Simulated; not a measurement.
Theory: DFT PBE, scalar-relativistic, plane waves, PAW. All cells share a 420 eV cutoff and Γ-centred k meshes spaced at most about 0.3 Å⁻¹ (about 0.25 or finer for metals, 2π included). No spin polarisation.

Temperature and zero-point effects are left out.

Question: Which of these relaxed structures of Zn3O is the lowest in energy?
A.

Space group R-3:H (No. 148). a = 5.124 Å, b = 5.124 Å, c = 13.967 Å, α = 90.00°, β = 90.00°, γ = 120.00°
```tsv
atom	site	symmetry	x	y	z
Zn	18f	1	0.6477	0.6763	0.0747
O	6c	3.	0.6667	0.3333	0.1594
```

B.

Space group P3m1 (No. 156). a = 3.098 Å, b = 3.098 Å, c = 6.886 Å, α = 90.00°, β = 90.00°, γ = 120.00°
```tsv
atom	site	symmetry	x	y	z
Zn	1a	3m.	0.0000	0.0000	0.0632
Zn	1b	3m.	0.3333	0.6667	0.6495
Zn	1c	3m.	0.6667	0.3333	0.3687
O	1b	3m.	0.3333	0.6667	0.9286
```

C.

Space group Cmcm (No. 63). a = 7.422 Å, b = 5.668 Å, c = 5.541 Å, α = 90.00°, β = 90.00°, γ = 90.00°
| atom | site | symmetry | x | y | z |
| --- | --- | --- | --- | --- | --- |
| Zn | 4c | m2m | 0.5000 | 0.9405 | 0.7500 |
| Zn | 8e | 2.. | 0.7958 | 0.0000 | 0.0000 |
| O | 4c | m2m | 0.5000 | 0.4287 | 0.2500 |

D.

Space group P-3m1 (No. 164). a = 2.999 Å, b = 2.999 Å, c = 6.769 Å, α = 90.00°, β = 90.00°, γ = 120.00°
| atom | site | symmetry | x | y | z |
| --- | --- | --- | --- | --- | --- |
| Zn | 2d | 3m. | 0.3333 | 0.6667 | 0.1960 |
| Zn | 1b | -3m. | 0.0000 | 0.0000 | 0.5000 |
| O | 1a | -3m. | 0.0000 | 0.0000 | 0.0000 |

E.

Space group R-3c:H (No. 167). a = 5.312 Å, b = 5.312 Å, c = 13.545 Å, α = 90.00°, β = 90.00°, γ = 120.00°
```tsv
atom	site	symmetry	x	y	z
Zn	18e	.2	0.2910	0.0000	0.2500
O	6b	-3.	0.6667	0.3333	0.3333
```

Answer: B. The next of these, D, lies 68 meV/atom higher. Counting Zn atoms around O (those within 1.25 times the shortest such distance or 1.15 times the sum of covalent radii): B has O 4; D has O 6; C has O 5; A has O 6; E has O 6. All come from invented guesses.

The k mesh leaves some 4 meV/atom of noise in the energy of each metallic cell. Cells relaxed within their symmetry can be saddle points. Some structure types and database cells were kept out of the candidates from the start, so a known form may be missing.
